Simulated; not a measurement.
**One crystal, many levels of theory: Ga4P3N (quasi-random alloy, started on the GaP lattice) (P1)**

What gap does each level of theory give for Ga4P3N (quasi-random alloy, started on the GaP lattice) (P1), and in what time?

Calculated with an electronic-structure code; density functionals, hybrids and G0W0, plane waves, PAW.

**1. The starting structure**

The cell holds 32 atoms: 16 Ga, 12 P and 4 N. Its edges and angles: a = 8.924 Å, b = 8.936 Å, c = 8.915 Å, α = 109.3°, β = 109.3°, γ = 109.9°. It derives from GaP.

The structure was relaxed with LDA. The runs that relaxed it are not among those shown. The default PAW set here is soft_2. Its files were made with PBE.

**2. LDA on the 4×4×4 mesh**

Levels along a band path and on the mesh show where this functional puts the band edges.

This step: DFT, LDA, plane waves, PAW.

Input file input.yaml:

```yaml
crystal:
  lattice:
    - [-5.1720698227, 5.1221296664, -5.1618321197]
    - [5.1709630415, 5.1330390847, 5.1738483192]
    - [5.1524989673, -5.134145866, -5.1542774638]
  atoms:
    - { symbol: Ga, position: [-0.0055407507, -0.0012591672, -0.0031440747] }
    - { symbol: Ga, position: [0.2490559126, 0.5035991128, 0.2938092581] }
    - { symbol: Ga, position: [0.5257460106, -0.0012485533, 0.4953411122] }
    - { symbol: Ga, position: [0.7943053946, 0.5062378865, 0.7460375796] }
    - { symbol: Ga, position: [0.7486324702, 0.2495044373, 0.0032308896] }
    - { symbol: Ga, position: [0.0100303118, 0.7567072845, 0.2556857644] }
    - { symbol: Ga, position: [0.2526592221, 0.2798525961, 0.5030630618] }
    - { symbol: Ga, position: [0.4771775851, 0.7221061209, 0.7582090363] }
    - { symbol: Ga, position: [0.4937856281, 0.5262530459, -0.0017537568] }
    - { symbol: Ga, position: [0.7098768078, -0.0349980478, 0.2382402406] }
    - { symbol: Ga, position: [0.0253137384, 0.4964773335, 0.5263534121] }
    - { symbol: Ga, position: [0.2533401664, 0.0057422494, 0.7470102522] }
    - { symbol: Ga, position: [0.2453024989, 0.7097548889, -0.0303518757] }
    - { symbol: Ga, position: [0.5053244, 0.2573799081, 0.250789929] }
    - { symbol: Ga, position: [0.7524454058, 0.7891908206, 0.5052993541] }
    - { symbol: Ga, position: [-0.0294562364, 0.246859349, 0.7163039195] }
    - { symbol: P, position: [0.0044699684, 0.2591929069, -0.0012707143] }
    - { symbol: P, position: [0.257758945, 0.7425133457, 0.2455446887] }
    - { symbol: P, position: [0.5103846205, 0.2568532998, 0.5069453931] }
    - { symbol: P, position: [0.740418097, 0.7422237305, 0.7426276744] }
    - { symbol: P, position: [0.7501857447, 0.506262666, -0.0072348416] }
    - { symbol: P, position: [-0.0094512542, 0.0053903856, 0.2547796857] }
    - { symbol: "N", position: [0.2507290327, 0.5055086109, 0.521029174] }
    - { symbol: P, position: [0.5012419253, -0.0149031674, 0.7437590622] }
    - { symbol: "N", position: [0.4846679845, 0.7396004553, -0.0078344479] }
    - { symbol: P, position: [0.7576461012, 0.2440409062, 0.2609024459] }
    - { symbol: P, position: [-0.004076669, 0.743664584, 0.5032570517] }
    - { symbol: P, position: [0.2409734713, 0.2587494136, 0.7459538966] }
    - { symbol: P, position: [0.2500103955, -0.0141750726, -0.0036186508] }
    - { symbol: P, position: [0.498575069, 0.5156418491, 0.2569821389] }
    - { symbol: "N", position: [0.7471430253, 0.0054116061, 0.4916597141] }
    - { symbol: "N", position: [0.0113249774, 0.491865215, 0.7423936272] }
kpoints:
  mp_grid: { grid: [4, 4, 4] }
  band_path:
    path:
      - [[0.0, 0.0, 0.0], [0.5, 0.0, 0.0]]
      - [[0.0, 0.5, 0.0], [0.0, 0.0, 0.0], [0.0, 0.0, 0.5]]
      - [[0.5, 0.5, 0.5], [0.0, 0.0, 0.0]]
    npoints: 10
hamiltonian:
  xc: lda
scf:
  occupations: { method: fermi_dirac, width: 0.02 }
  n_extra_bands: 14
output:
  eigenvalues: true
  write_density: true
  write_potential: true
  elf: true
  volumetric_format: npy
```

Started as:

```sh
dft run input.yaml --threads 3 --pin off --max-ram 92160MiB --backend cuda --events-out ev --progress --plain --runs-dir out --devices 1 --max-vram 13GiB  # rebuilt from the run's record
```

Numbers of over 12 decimals in the logs are rounded to 6 here.

What it wrote:

```text
scf.n_extra_bands = 14 over 144 filled bands (N_el = 288.0): the run solves 158 bands
GPUs: using 1 of 1 available (devices: 1).
Engine: dft, x86_64-unknown-linux-gnu
Pseudopotentials: kind: paw
Pseudopotential: Ga, paw, valence charge 13, recommended cutoff 420 eV (normal), Ga.paw
Pseudopotential: P, paw, valence charge 5, recommended cutoff 420 eV (normal), P.paw
Pseudopotential: N, paw, valence charge 5, recommended cutoff 420 eV (normal), N.paw
Functional definition: SPW92
  exchange = slater_x
  correlation = pw_c
device memory: the entry about to start is reckoned to put 9.4 GiB on a device that reports 50.1 GiB free (of which the cap on the GPU budget leaves the run 13.0 GiB)
GPU FFT provider: cuFFT
GPU libraries: cuBLAS 13.8.2, cuFFT 12.4.0, cuSOLVER 12.3.4
Crystal: 32 atoms, lattice volume = 546.075 Å³
Basis set: ecut = 420 eV, 10701 PW (Γ)
Bands: 158, of which v1, the nominal top of the filled ones, is band 144 counted from 1 (143 counted from 0)
Symmetry: 1 space group operations
Space group: P1 (ITA 1), of the structure as read, at distance tolerance 8.2e-5 Å
k-points: 36 of 64 (time reversal used)
Non-local potential: Ga, projectors of the file, l = 0: 2, l = 1: 2, l = 2: 3, l = 3: 1
Non-local potential: P, projectors of the file, l = 0: 2, l = 1: 2, l = 2: 2
Non-local potential: N, projectors of the file, l = 0: 2, l = 1: 2, l = 2: 1
PAW form: soft (Blöchl's): semilocal exchange-correlation on the pseudo side does not see the compensation charge
PAW frozen core: Ga, regenerated for the run's functional, and the local potential with it (the file was generated under x = pbe(κ = 0.804, μ = 0.219515), c = pbe(β = 0.066725))
PAW frozen core: P, regenerated for the run's functional, and the local potential with it (the file was generated under x = pbe(κ = 0.804, μ = 0.219515), c = pbe(β = 0.066725))
PAW frozen core: N, regenerated for the run's functional, and the local potential with it (the file was generated under x = pbe(κ = 0.804, μ = 0.219515), c = pbe(β = 0.066725))
PAW one-centre angular grid: Ga, 590 points (default); XC on 64 Gauss nodes
PAW one-centre angular grid: P, 110 points (default); XC on 64 Gauss nodes
PAW one-centre angular grid: N, 110 points (default); XC on 64 Gauss nodes
Initial density: superposition of atomic densities (neutral atoms: chi_scale 0, normalization atom), corrected by the library's trained network
Initial wavefunctions: pseudopotential atomic-orbital guess
GPU buffer pool allocated for 216000 grid points (all kernels)
GPU transforms: local potential and band sums: pruned to the plane-wave sphere, on 60×60×60
Functional: x = slater, c = lda
SCF iter   1: F=—  HF=-69529.850740 eV  |F-HF|=—  |Δ(HF+E_count)|=         —  Δρ=8.57e-3  dr2=3.70e-1  ethr=1.77e-3  ⟨swp⟩=7.9  Hψ=23763  notcnv=0  defer=4
preconditioner: auto → Resta (q_TF=auto, 2.452 Å⁻¹)  ε∞=5.1  [insulator: Δε(μ)=0.249 eV  Ē_g=13.356 eV  σ=0.020 eV  W_gap=1.00  n_scr=140 (ndim 8)  ℏωp=27.0 eV  f_vac=0.002  D(μ)=0.01/eV (n_scr^D=0)  ε∞_Penn≈5.1]
SCF iter   2: F=—  HF=-69529.759465 eV  |F-HF|=—  |Δ(HF+E_count)|=   9.13e-2  Δρ=3.58e-3  dr2=6.97e-2  ethr=1.28e-4  ⟨swp⟩=3.2  Hψ=13051  notcnv=0  defer=296
SCF iter   3: F=—  HF=-69529.744720 eV  |F-HF|=—  |Δ(HF+E_count)|=   1.47e-2  Δρ=1.68e-3  dr2=1.37e-2  ethr=2.42e-5  ⟨swp⟩=3.0  Hψ=7334  notcnv=0  defer=296
SCF iter   4: F=—  HF=-69529.742114 eV  |F-HF|=—  |Δ(HF+E_count)|=   2.61e-3  Δρ=4.07e-4  dr2=7.30e-4  ethr=4.75e-6  ⟨swp⟩=2.1  Hψ=10646  notcnv=0  defer=296
SCF iter   5: F=—  HF=-69529.740911 eV  |F-HF|=—  |Δ(HF+E_count)|=   1.20e-3  Δρ=1.70e-4  dr2=1.53e-4  ethr=2.53e-7  ⟨swp⟩=2.9  Hψ=10659  notcnv=0  defer=296
SCF iter   6: F=—  HF=-69529.740852 eV  |F-HF|=—  |Δ(HF+E_count)|=   5.94e-5  Δρ=4.97e-5  dr2=1.49e-5  ethr=5.32e-8  ⟨swp⟩=2.4  Hψ=10604  notcnv=0  defer=296
SCF iter   7: F=—  HF=-69529.741312 eV  |F-HF|=—  |Δ(HF+E_count)|=   4.60e-4  Δρ=2.20e-5  dr2=3.29e-6  ethr=5.17e-9  ⟨swp⟩=2.1  Hψ=10752  notcnv=0  defer=296
SCF iter   8: F=—  HF=-69529.741312 eV  |F-HF|=—  |Δ(HF+E_count)|=   1.51e-7  Δρ=1.19e-5  dr2=8.79e-7  ethr=1.14e-9  ⟨swp⟩=2.4  Hψ=10644  notcnv=0  defer=296
SCF iter   9: F=-69529.741312 eV  HF=-69529.741312 eV  |F-HF|=5.97e-9  |Δ(HF+E_count)|=   1.77e-7  Δρ=2.64e-6  dr2=3.43e-8  ethr=3.47e-11  ⟨swp⟩=9.2  Hψ=23394  notcnv=0
SCF 1 converged in 9 iterations: F = -69529.741312 eV  dr2 = 3.43e-8
[...]
device memory: the entry about to start is reckoned to put 6.5 GiB on a device that reports 46.8 GiB free (of which the cap on the GPU budget leaves the run 13.0 GiB)
NSCF: frozen V_eff on 43 k-points
SCF converged after 9 iterations
Free energy (F): -69529.741312 eV
Harris-Foulkes:  -69529.741312 eV  (|F-HF|=5.97e-9)
Internal energy: -69529.741305 eV  (E = F + TS)
E sigma→0 (E₀):  -69529.741308 eV
Entropy (-TS):   -0.000007 eV (-0.000 meV/atom)
Fermi energy:    8.456717 eV
--- Per-component energies (eV) ---
  E_band       = -737.287983
  E_kinetic    = 3239.071105
  E_local      = -34882.136834  (includes V_loc(G=0)·N_el)
  E_nonlocal   = 7455.270295
  E_hartree    = 16127.998732
  E_xc         = -2080.694426
  E_vxc        = -1982.610895  (∫ρ·V_xc dr)
  E_paw        = -37570.811771  (= ΣΔE_a)
  E_vpaw       = -6822.882003  (= ΣTr[D̂ρ^β])
  E_aug_tail   = -0.001514  (compensation charges beyond the density's cutoff)
  E_ewald      = -21847.820964
  E_core_change = 29.384073  (= ΣΔE_core)
  E_smearing   = -0.000007  (= −TS)
  E_closure    = 0.000000  (closes the sum)
  Σ components = -69529.741312   (vs F -69529.741312, Δ=0.00e0)
--- Band table (eV; the first three rows and the last of 36) ---
  k-point 0: bands = [... 140 lower, 7.4239, 7.9629, 8.0825, 8.2740, 8.6045, 9.3833, 9.5170, 9.9109, ... 10 higher]
  k-point 1: bands = [... 140 lower, 7.2596, 7.5239, 7.6745, 8.0168, 9.2538, 9.7330, 9.8921, 10.2438, ... 10 higher]
  k-point 2: bands = [... 140 lower, 7.1250, 7.1759, 7.4891, 7.9460, 9.8207, 9.8630, 10.1872, 10.3897, ... 10 higher]
  k-point 35: bands = [... 140 lower, 7.2376, 7.3028, 7.3633, 7.4279, 9.1531, 9.7067, 9.8061, 10.5308, ... 10 higher]
```

Run time: 14 s. Hardware: 1 × NVIDIA H100 80GB HBM3 (shared by 6 runs) with 3 threads of AMD EPYC 7R13 (Zen 3), shared host; peak memory 2 GiB; 31 s of CPU time.

Numbers from this step:

- filled bands: 144
- gap: 0.3142 eV
- valence top at: k = (-0.500, -0.500, 0.000)
- conduction bottom at: Γ
- least direct gap: 0.3305 eV

Over mesh and path the gap is 0.314 eV, in a supercell, where edges may be folded.

**3. LDA+SOC on the 4×4×4 mesh**

This run has two-component orbitals with spin-orbit coupling.

This step: DFT, LDA with spin-orbit coupling, plane waves, PAW.

input.yaml: that of step 2 with these lines changed.

```diff
@@ -42,6 +42,9 @@
     path:
-      - [[0.0, 0.0, 0.0], [0.5, 0.0, 0.0]]
-      - [[0.0, 0.5, 0.0], [0.0, 0.0, 0.0], [0.0, 0.0, 0.5]]
-      - [[0.5, 0.5, 0.5], [0.0, 0.0, 0.0]]
-    npoints: 10
+      - [0.0, 0.0, 0.0]
+      - [0.5, 0.0, 0.0]
+      - [0.0, 0.5, 0.0]
+      - [0.0, 0.0, 0.5]
+      - [0.5, 0.5, 0.5]
+      - [-0.5, -0.5, 0.0]
+    npoints: 1
 hamiltonian:
@@ -50,8 +53,7 @@
   occupations: { method: fermi_dirac, width: 0.02 }
-  n_extra_bands: 14
+  n_extra_bands: 28
+magnetization:
+  noncollinear: true
+  spin_orbit: true
 output:
   eigenvalues: true
-  write_density: true
-  write_potential: true
-  elf: true
-  volumetric_format: npy
```

What it wrote:

```text
[...]
GPUs: using 1 of 1 available (devices: 1).
[...]
non-collinear run that drives no moment, with spin-orbit: no starting moment large enough to seed its density (crystal.atoms[].spin), no starting occupations that ask for one, no magnetisation constraint and no magnetic field, so the semilocal B_xc is pinned to zero
GPU FFT provider: cuFFT
GPU libraries: cuBLAS 13.8.2, cuFFT 12.4.0, cuSOLVER 12.3.4
Crystal: 32 atoms, lattice volume = 546.075 Å³
Basis set: ecut = 420 eV, 10701 PW (Γ)
Bands: 316, of which v1, the nominal top of the filled ones, is band 288 counted from 1 (287 counted from 0)
Symmetry: 1 space group operations + 1 with time reversal
[...]
k-points: 36 of 64 (time reversal used)
Projection manifold: j_resolved (fully-relativistic pseudo-atomic orbitals)
[...]
GPU buffer pool allocated for 216000 grid points (all kernels)
[...]
site 28: m = (+0.0000, +0.0000, +0.0000) μB, |m| = 0.0000 μB  (R = 0.95 Å)
  site 29: m = (+0.0000, +0.0000, +0.0000) μB, |m| = 0.0000 μB  (R = 0.95 Å)
  site 30: m = (+0.0000, +0.0000, +0.0000) μB, |m| = 0.0000 μB  (R = 0.81 Å)
  site 31: m = (+0.0000, +0.0000, +0.0000) μB, |m| = 0.0000 μB  (R = 0.82 Å)
Free energy (F): -69530.959077 eV
[...]
Internal energy: -69530.959070 eV  (E = F + TS)
E sigma→0 (E₀):  -69530.959073 eV
Entropy (-TS):   -0.000007 eV (-0.000 meV/atom)
Fermi energy:    8.457027 eV
[...]
--- Band table (eV; the first three rows and the last of 36) ---
  k-point 0: bands = [... 284 lower, 8.0837, 8.0837, 8.2770, 8.2770, 8.6046, 8.6046, 9.3831, 9.3831, ... 24 higher]
  k-point 1: bands = [... 284 lower, 7.6638, 7.6822, 8.0156, 8.0196, 9.2526, 9.2546, 9.7291, 9.7363, ... 24 higher]
  k-point 2: bands = [... 284 lower, 7.4892, 7.4892, 7.9458, 7.9458, 9.8202, 9.8202, 9.8627, 9.8627, ... 24 higher]
  k-point 35: bands = [... 284 lower, 7.3671, 7.3671, 7.4304, 7.4304, 9.1531, 9.1531, 9.7065, 9.7065, ... 24 higher]
[key lines of the parts left out:]
SCF converged after 11 iterations
Magnetization: |M| = 0.0000 μB,  M = (+0.0000, +0.0000, +0.0000) μB
```

It took 29 s on 1 × NVIDIA H100 80GB HBM3 (shared by 6 runs) with 3 threads; peak memory 1.8 GiB; 52 s of CPU time.

Numbers from this step:

```
gap                  : 0.3147 eV
valence top at       : k = (-0.500, -0.500, 0.000)
conduction bottom at : Γ
least direct gap     : 0.3276 eV
```

Over mesh and listed points the gap is 0.315 eV, in a supercell, where edges may be folded. LDA+SOC against LDA: 0.315 − 0.314 = +0.001 eV, with the same mesh, set of files (read in its fully relativistic form for the spin-orbit run) and cutoff, and both edges at the same k points. The spin-orbit run sees mesh and listed points alone, so its gap is an upper bound: the coupling can move an edge off these points, the more so as this crystal has no centre of inversion, and the change over the zone, its sign included where it is small, is not known.

**4. r2SCAN on the 4×4×4 mesh**

r2SCAN is a meta-GGA: it depends on the kinetic-energy density as well as on the density and its gradient.

This step: DFT, r2SCAN, plane waves, PAW.

input.yaml: that of step 3 with these lines changed.

```diff
@@ -50,9 +50,6 @@
 hamiltonian:
-  xc: lda
+  xc: r2scan
 scf:
-  occupations: { method: fermi_dirac, width: 0.02 }
-  n_extra_bands: 28
-magnetization:
-  noncollinear: true
-  spin_orbit: true
+  occupations: { method: fixed }
+  n_extra_bands: 14
 output:
```

What it wrote:

```text
[...]
GPUs: using 1 of 1 available (devices: 1).
[...]
GPU FFT provider: cuFFT
GPU libraries: cuBLAS 13.8.2, cuFFT 12.4.0, cuSOLVER 12.3.4
Crystal: 32 atoms, lattice volume = 546.075 Å³
Basis set: ecut = 500 eV, 13853 PW (Γ), exchange–correlation on 288×288×288 points (64 copies of the dense FFT grid, shifted against one another)
[...]
--- Band table (eV; the first three rows and the last of 36) ---
  k-point 0: bands = [... 140 lower, 7.4784, 8.0464, 8.1699, 8.3676, 9.1091, 9.8587, 9.9978, 10.4887, ... 10 higher]
  k-point 1: bands = [... 140 lower, 7.3487, 7.5925, 7.7550, 8.1041, 9.7162, 10.2099, 10.3696, 10.7689, ... 10 higher]
  k-point 2: bands = [... 140 lower, 7.1755, 7.2290, 7.5663, 8.0319, 10.2991, 10.3447, 10.6902, 10.8990, ... 10 higher]
  k-point 35: bands = [... 140 lower, 7.2863, 7.3550, 7.4223, 7.4867, 9.6694, 10.2563, 10.3757, 11.0477, ... 10 higher]
[key lines of the parts left out:]
SCF converged after 9 iterations
Free energy (F): -71306.968593 eV
Fermi energy:    8.384583 eV
```

It took 15 s on 1 × NVIDIA H100 80GB HBM3 (shared by 6 runs) with 3 threads; peak memory 2.1 GiB; 32 s of CPU time.

This step gave:

```yaml
gap: 0.7246 eV
valence_top_at: k = (-0.500, -0.500, 0.000)
conduction_bottom_at: Γ
least_direct_gap: 0.7415 eV
```

Over mesh and listed points the gap is 0.725 eV, in a supercell, where edges may be folded. r2SCAN against LDA: 0.725 − 0.314 = +0.411 eV. The runs also differ in plane-wave cutoff (420 eV and 500 eV), so how much of this comes from the functional alone is not known.

**5. HSE06 on the 2×2×2 mesh**

HSE06 mixes in a quarter of exact exchange at short range.

This step: DFT, HSE06, plane waves, PAW.

input.yaml: that of step 4 with these lines changed.

```diff
@@ -39,3 +39,3 @@
 kpoints:
-  mp_grid: { grid: [4, 4, 4] }
+  mp_grid: { grid: [2, 2, 2] }
   band_path:
@@ -50,3 +50,3 @@
 hamiltonian:
-  xc: r2scan
+  xc: hse06
 scf:
```

What it wrote:

```text
[...]
GPUs: using 1 of 1 available (devices: 1).
[...]
davidson cushion auto → on  (no smearing: the cushion is to keep the highest requested band from converging to the state above it; pin scf.eigensolver.cushion to override)
[...]
GPU FFT provider: cuFFT
GPU libraries: cuBLAS 13.8.2, cuFFT 12.4.0, cuSOLVER 12.3.4
Crystal: 32 atoms, lattice volume = 546.075 Å³
Basis set: ecut = 420 eV, 10701 PW (Γ)
[...]
Fermi energy:    8.119708 eV
[...]
--- Band table (eV; the first three rows and the last of 8) ---
  k-point 0: bands = [... 140 lower, 7.1883, 7.7530, 7.8852, 8.0929, 9.2908, 9.9863, 10.1184, 10.6546, ... 10 higher]
  k-point 1: bands = [... 140 lower, 6.8626, 6.9188, 7.2578, 7.7498, 10.5234, 10.5643, 10.9520, 11.1239, ... 10 higher]
  k-point 2: bands = [... 140 lower, 6.7219, 6.9318, 7.2241, 7.7843, 10.3459, 10.7300, 10.8670, 11.2551, ... 10 higher]
  k-point 7: bands = [... 140 lower, 6.9820, 7.0516, 7.1126, 7.1803, 9.9073, 10.4981, 10.6094, 11.2365, ... 10 higher]
[key lines of the parts left out:]
Free energy (F): -71156.389146 eV
```

Elapsed: 1.9 min, on 1 × NVIDIA H100 80GB HBM3 (shared by 6 runs) with 3 threads; peak memory 2.3 GiB.

Numbers from this step:

- gap: 1.171 eV
- valence top at: k = (-0.500, -0.500, 0.000)
- conduction bottom at: Γ
- least direct gap: 1.198 eV
- exact-exchange fraction: 0.25

Over mesh and listed points the gap is 1.171 eV, in a supercell, where edges may be folded. HSE06 against LDA: 1.171 − 0.314 = +0.857 eV. The runs also differ in mesh (4×4×4 and 2×2×2), so how much of this comes from the functional alone is not known.

[end of part 1 of 2]

[Paths, hosts, dates, memory and timing lines, banners, echoed tables and standing remarks are left out of the program output.]

[Logs are printed without paths, hosts, clocks, repeated set-up lines and the standing remarks that a program may print on its own settings, such as how far it seeks lower states.]

[Runs of the session that timed out or met a known fault of the program may be left out.]

[Cells called generated may have been cut or substituted from an entry of the Crystallography Open Database or the Materials Project.]

[Hosts, paths, dates, database ids (printed as entryN), source tags and the programs' standing remarks are cut or masked in the printed files.]

[Where an RPA ε∞ is given, it is that of the G0W0 mesh and is not shown converged in it. Names of k-points follow the symmetry that the program found, which can be lower than the space group named. Band edges on a path are those of the sampled points; other points can move an edge, and change direct to indirect where valleys lie close.]

[Hybrid gaps are those of their k-mesh and are not shown converged in it.]
